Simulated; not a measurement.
All numbers below come from DFT PBE, scalar-relativistic, plane waves, PAW. All cells share a 420 eV cutoff and Γ-centred k meshes spaced at most about 0.3 Å⁻¹ (about 0.25 or finer for metals, 2π included). No spin polarisation.

Temperature and zero-point effects are left out.

Question: Order these relaxed structures of Mg3S2O by energy, lowest first, with the energy over the lowest of them.
A.

```
Mg S O
1.0
     3.36670    0.00000    0.00000
     0.00000    3.36670    0.00000
     0.00000    0.00000   10.08449
Mg S O
3 2 1
Direct
  0.50000 0.00000 0.61139
  0.00000 0.50000 0.38861
  0.50000 0.50000 0.00000
  0.50000 0.00000 0.34967
  0.00000 0.50000 0.65033
  0.00000 0.00000 0.00000
```

B.

```
Mg S O
1.0
     2.48038   -5.71425    0.00000
     2.48038    5.71425    0.00000
     0.00000    0.00000    3.49555
Mg S O
3 2 1
Direct
  0.50000 0.50000 0.00000
  0.87583 0.12417 0.50000
  0.12417 0.87583 0.50000
  0.65293 0.34707 0.50000
  0.34707 0.65293 0.50000
  0.00000 0.00000 0.00000
```

C.

```
Mg S O
1.0
     3.11205    0.00000    0.00000
     0.00000    3.11205    0.00000
     0.00000    0.00000    9.30310
Mg S O
3 2 1
Direct
  0.00000 0.00000 0.00000
  0.00000 0.00000 0.65038
  0.00000 0.00000 0.34962
  0.50000 0.50000 0.82423
  0.50000 0.50000 0.17577
  0.50000 0.50000 0.50000
```

Answer: B (0 meV/atom), A (303 meV/atom), C (617 meV/atom). Forms: B Cmmm; A P-4m2; C P4/mmm. Counting O or S atoms around Mg (for each partner element, those within 1.25 times its shortest distance or 1.15 times the sum of covalent radii, where it is the nearest in units of that sum or under 1.3; a plus sign parts groups by distance over the sum of covalent radii; a slash parts the counts of unlike sites): B has Mg 5/4+2; A has Mg 4/5; C has Mg 4+4/8. All come from invented guesses. Shaken at random and relaxed again, A falls into a cell with S and O ordered on rock salt sites, space group Ama2 (No. 40), 0.43 eV/atom lower and the lowest form computed, so it is a saddle point or a shallow minimum.

Weakly bound directions are ill-defined at this level, which has no dispersion term (P-4m2), and this can change margins and order among such cells. Cells without such a test can be saddle points. Some structure types and database cells were kept out of the candidates from the start, so a known form may be missing.
